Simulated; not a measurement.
Computed with DFT PBE, scalar-relativistic, plane waves, PAW. Cutoff 420 eV, Γ-centred meshes of about 0.25 Å⁻¹ or finer for metals and 0.3 Å⁻¹ for insulators (2π included), Gaussian smearing. No spin polarisation.

These are static total energies at zero pressure.

Two forms of TaW2N4 were relaxed alike.

A.

```
CELL_PARAMETERS angstrom
4.94931 0.00000 0.00000
0.00000 2.91897 0.00000
-0.35301 0.00000 5.52063
ATOMIC_POSITIONS crystal
Ta 0.00000 0.00000 0.50000
W 0.50000 0.50000 0.00000
W 0.00000 0.00000 0.00000
N 0.32209 0.00000 0.76742
N 0.83252 0.50000 0.74446
N 0.16748 0.50000 0.25554
N 0.67791 0.00000 0.23258
```

B.

```
CELL_PARAMETERS angstrom
3.01180 -4.15211 0.00000
3.01180 4.15211 0.00000
0.00000 0.00000 3.07476
ATOMIC_POSITIONS crystal
Ta 0.00000 0.00000 0.00000
W 0.00000 0.50000 0.50000
W 0.50000 0.00000 0.50000
N 0.24426 0.24426 0.50000
N 0.75574 0.75574 0.50000
N 0.73843 0.26157 0.00000
N 0.26157 0.73843 0.00000
```

Task: Which form is favoured at zero pressure, and by what margin per atom?

Result: B is lower, by 25 meV/atom. A has space group P2/m (No. 10), 11.4 Å³/atom and no gap on its mesh; B has space group Cmmm (No. 65), 11.0 Å³/atom and no gap. The denser one is the lower, and pressure would at first widen the difference. In A, Ta is surrounded by 6 N at 2.10–2.19 Å, 2 W at 2.77 Å and 2 Ta at 2.92 Å; around W on its first site lie 4 N at 2.10 Å, 2 N at 2.24 Å and 6 W at 2.87–2.92 Å; N on its first site is surrounded by 3 W at 2.10–2.11 Å and 1 Ta at 2.10 Å; 2 more sites not described. In B, around Ta lie 6 N at 2.13–2.17 Å, 8 W at 2.99 Å and 2 Ta at 3.07 Å; W is surrounded by 6 N at 2.08–2.15 Å and 4 Ta at 2.99 Å; around N on a site of symmetry 2mm lie 2 W at 2.08 Å and 2 Ta at 2.13 Å; 1 more site not described. Both come from trial cells of a structure search, whose lowest cell (C2/m, 10.8 Å³/atom) lies 85 meV/atom below the lower of the two.

The k mesh leaves some 4 meV/atom of noise in the energy of each metallic cell. These runs have no spin–orbit coupling, which can matter for Ta and W. Trial moments fell under 0.15 μB along the way in P2/m and Cmmm; another start might hold them. Cells relaxed within their symmetry can be saddle points. Some candidate types were left out of the draw beforehand, so a known form may be missing.

Wall-clock times with 7 atoms in the input, where recorded: PBE single point (4 runs), 17 to 24 s each; PBE cell relaxation (3 runs), 88 s to 2.3 min each. They ran on one thread of Intel Xeon Platinum 8259CL (Skylake/Cascade Lake). Launch command: `dft run input.yaml --threads 1 --pin off --max-ram 2560MiB --backend cpu --events-out ev --progress --plain --runs-dir out`. This isn't a like-for-like benchmark. The hosts were shared, so the times are rough. The program was a development build.
